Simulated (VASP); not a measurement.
# Sn: phonons at the zone centre

Sn, Fd-3m (no. 227), 2 atoms in the cell. LDA, zone-centre phonons; PAW potentials Sn_d (LDA set).

Geometry: relaxed with this functional.

## Input

INCAR:
```
  PREC = Accurate
  ENCUT = 430
  EDIFF = 1E-8
  ISMEAR = 1
  SIGMA = 0.2
  LREAL = F
  LASPH = T
  ALGO = Normal
  NELM = 120
  LWAVE = F
  LCHARG = F
  GGA = CA
  IBRION = 6
  NFREE = 2
  POTIM = 0.015
  NSW = 1
  ISIF = 2
  KPAR = 2
```

KPOINTS:
```
Automatic mesh
0
Gamma
  14 14 14
  0 0 0
```

POSCAR:
```
Sn
1.0
    0.0000000000      3.2381898971      3.2381898971
    3.2381898971      0.0000000000      3.2381898971
    3.2381898971      3.2381898971      0.0000000000
Sn
2
Direct
    0.7500000000      0.7500000000      0.7500000000
    0.5000000000      0.5000000000      0.5000000000
```

Commands:
```
cat potpaw_LDA.64/Sn_d/POTCAR > POTCAR
mpirun -np 2 vasp_std > vasp.out
```

## Result

- Highest optical mode (cm⁻¹): 186
- Lowest optical mode (cm⁻¹, negative if imaginary): 186

Optical modes at the zone centre:

| cm⁻¹ |
|---|
| 186.2 |
| 186.2 |
| 186.2 |

Limits: the cell was relaxed beforehand at a higher cutoff and on a dense mesh; whether these settings would do for relaxing it wasn't tried.

VASP 6.6.1 took 78 s on 2 cores (Intel Xeon 6975P-C (Granite Rapids)), a shared host.
